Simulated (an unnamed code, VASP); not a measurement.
**Two plane-wave programs on SiC**

```
CELL_PARAMETERS angstrom
3.09121 0.00000 0.00000
-1.54561 2.67707 0.00000
0.00000 0.00000 17.50000
ATOMIC_POSITIONS crystal
C 0.33333 0.66667 0.25714
C 0.33333 0.66667 0.45486
Si 0.66667 0.33333 0.25714
Si 0.00000 0.00000 0.45486
```

Alike in both runs: task single point; functional PBE; dispersion D3(BJ); k mesh 9 × 9 × 1; occupations gaussian, width 0.05 eV; no spin polarisation.

|  | VASP | unnamed code |
| --- | --- | --- |
| version | VASP 6.6.1 | unnamed code |
| potentials or method | VASP PAW PBE potentials, release 64 (C, Si) | scalar-relativistic, plane waves, PAW |
| plane-wave cutoff (eV) | 520 | 420 |
| valence electrons in the cell | 16 | 16 |

```csv
,VASP,unnamed code,unnamed code less VASP
gap on the k mesh at the Fermi level (eV),1.35,1.36,+0.008
least direct gap on the mesh (eV),1.91,1.92,+0.009
rms of the force components (eV/Å),0.081,0.081,-0.0002
```

Run times:

- unnamed code: 2.3 s of wall time on 1 thread of an Arm Neoverse V2, started by `dft run input.yaml --threads 1 --pin off --max-ram 3072MiB --backend cpu --events-out ev --progress --plain --runs-dir out`.

Each time is that of a single run on a shared host, so it is rough. A time includes anything else that the run computed. The unnamed code was a development build.
